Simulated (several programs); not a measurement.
**Many methods on one cell: RbBr (honeycomb monolayer)**

RbBr (honeycomb monolayer), relaxed with r2SCAN in the unnamed code, was computed with several methods. The sheet's in-plane cell has a = 5.692 Å, b = 5.692 Å (γ = 120.0°), and its outermost atoms lie 0.01 Å apart along the normal. Around Rb lie 3 Br at 3.29 Å; around Br lie 3 Rb at 3.29 Å. Simulation only: spin-unpolarised, and no claim that this is the phase found in nature.

```xyz
2
Lattice="5.6916 0.0000 0.0000 -2.8458 4.9291 0.0000 0.0000 0.0000 24.6000" Properties=species:S:1:pos:R:3 pbc="T T F"
Rb    0.0000    3.2861    8.2041
Br    2.8458    1.6430    8.1959
```
Periodic in the plane only; c spans the vacuum.

Gaps and times are for a single point on this cell. Times are rough, from shared hosts (AMD EPYC 7R13 Processor; Intel Xeon Platinum 8259CL CPU @ 2.50GHz; NVIDIA H100 80GB HBM3), and each method has its own mesh and cell size. PM6 (MOPAC), PM7 (MOPAC), GFN2-xTB (tblite) treat a cluster of cells at its zone centre, which samples few k points: where these miss a band edge, the gap comes out too large for that reason alone. Gaps from k meshes are read at a limited set of points (mesh, symmetry points, PBE's band edges), so each method's own least gap may be somewhat smaller. Force fields have no electrons; where one was fitted to this phase, its volume and modulus reflect the fit. xTB and the PM methods were fitted mostly to molecules, and can miss a solid's gap by electronvolts. Minimal bases can be far off for gaps. Times of the plane-wave ladder aren't listed, since it ran on unlike processors and cards. d marks a direct gap, i an indirect one (no mark: not told apart), a dash a value that wasn't computed or didn't pass its checks.

| method | kind | gap (eV) | atoms computed | processor time |
| --- | --- | --- | --- | --- |
| PM7 (MOPAC) | semi-empirical | 9.11 | cluster | – |
| ffield.eim (LAMMPS) | force field | – | 2 | – |
| PM6 (MOPAC) | semi-empirical | 10.37 | cluster | – |
| GFN1-xTB (DFTB+) | tight binding | 0.63 i | 2 | – |
| GFN2-xTB (tblite) | tight binding | 5.23 | cluster | – |
| light PBE (260 eV and a coarse mesh) | light plane-wave | 4.22 d | 2 | 3.4 s |
| PBE+SOC | semilocal | 4.10 i | 2 | – |
| LDA | semilocal | 4.18 d | 2 | – |
| PBE | semilocal | 4.21 d | 2 | – |
| PBE/single zeta (GPAW) | small basis | 3.38 i | 2 | – |
| PBE0 | hybrid | 5.97 d | 2 | – |
| HSE06 | hybrid | 5.26 d | 2 | – |
| Hartree-Fock | exact exchange | 9.89 d | 2 | – |
| LC-ωPBE | hybrid | 9.75 d | 2 | – |
| r2SCAN | semilocal | 5.02 d | 2 | – |
| HSE06+SOC | hybrid | 5.14 i | 2 | – |

Against HSE06 (5.26 eV) and with closed or daggered gaps left aside, the nearest gap at the points sampled is that of GFN2-xTB (tblite) (-0.03 eV) and the farthest that of PM6 (MOPAC) (+5.11 eV). HSE06 is only a yardstick of convenience: for gaps this wide it usually falls short of measured ones, so a larger value can be the better one.

Runs without a result: GFN1-xTB (tblite) (single point), GLLB-SC (GPAW) (single point, out of time).

Relaxed on its own, the cell leaves this structure with ffield.eim (LAMMPS), so no volume is listed.

Only the rows marked +SOC include spin-orbit coupling.
